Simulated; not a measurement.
## Relaxing Cs₃Ba

The calculation used an electronic-structure code, DFT PBE, scalar-relativistic, plane waves, PAW. Cutoff 420 eV, Γ-centred k mesh, Gaussian smearing, no spin polarisation in the final step.

The start puts Cs₃Ba on the BiF3 (D0_3) structure type (Fm-3m, No. 225), with Ba in place of Bi, Cs in place of F, at a guessed volume.

```
Cs Ba
1.0
     0.00000    4.63244    4.63244
     4.63244    0.00000    4.63244
     4.63244    4.63244    0.00000
Cs Ba
3 1
Cartesian
  4.6324 4.6324 4.6324
  2.3162 2.3162 2.3162
  6.9487 6.9487 6.9487
  0.0000 0.0000 0.0000
```

Cell and atoms relax at zero pressure; the relaxation can't lower the symmetry of the start. After a coarse first stage the cell is made exact in the group found at 0.06 Å.

The zero of energy is the elements' standard structures at the same level; no fitted shifts are applied.

Task: What does it relax into?

Result: It keeps Fm-3m (No. 225). The result has the BiF3 (D0_3) structure. Conventional cell: a = 11.636 Å. Cs on Wyckoff site b (1 atom of the primitive cell) is coordinated by 8 Cs at 5.04 Å and 6 Ba at 5.82 Å; Cs on Wyckoff site c (2 atoms of the primitive cell) has 4 Ba at 5.04 Å, 4 Cs at 5.04 Å and 6 Cs at 5.82 Å; Ba has 8 Cs at 5.04 Å and 6 Cs at 5.82 Å.

```cif
data_structure
_symmetry_space_group_name_H-M 'Fm-3m'
_symmetry_Int_Tables_number 225
_cell_length_a 11.6359
_cell_length_b 11.6359
_cell_length_c 11.6359
_cell_angle_alpha 90.000
_cell_angle_beta 90.000
_cell_angle_gamma 90.000
_cell_volume 1575.44
loop_
_atom_site_label
_atom_site_type_symbol
_atom_site_symmetry_multiplicity
_atom_site_Wyckoff_symbol
_atom_site_fract_x
_atom_site_fract_y
_atom_site_fract_z
_atom_site_occupancy
Cs1 Cs 4 b 0.50000 0.00000 0.00000 1
Cs2 Cs 8 c 0.25000 0.75000 0.75000 1
Ba1 Ba 4 a 0.00000 0.00000 0.00000 1
```

Task: What are its volume, energy, density and gap?

Result: The volume per atom is 98.46 Å³ and the density is 2.26 g/cm³. The energy over the elements is 0.15 eV/atom. The gap on the 8×8×8 mesh is 0 eV (a metal).

The final run used a 8×8×8 mesh on its 4-atom cell and 0.10 eV smearing. The k mesh leaves about 4 meV/atom of noise in metals. Symmetry constrained the relaxation, so the result can be a saddle point.

Cost: 4 runs of about 5 core-minutes in all, on Arm Neoverse N1 (shared hosts).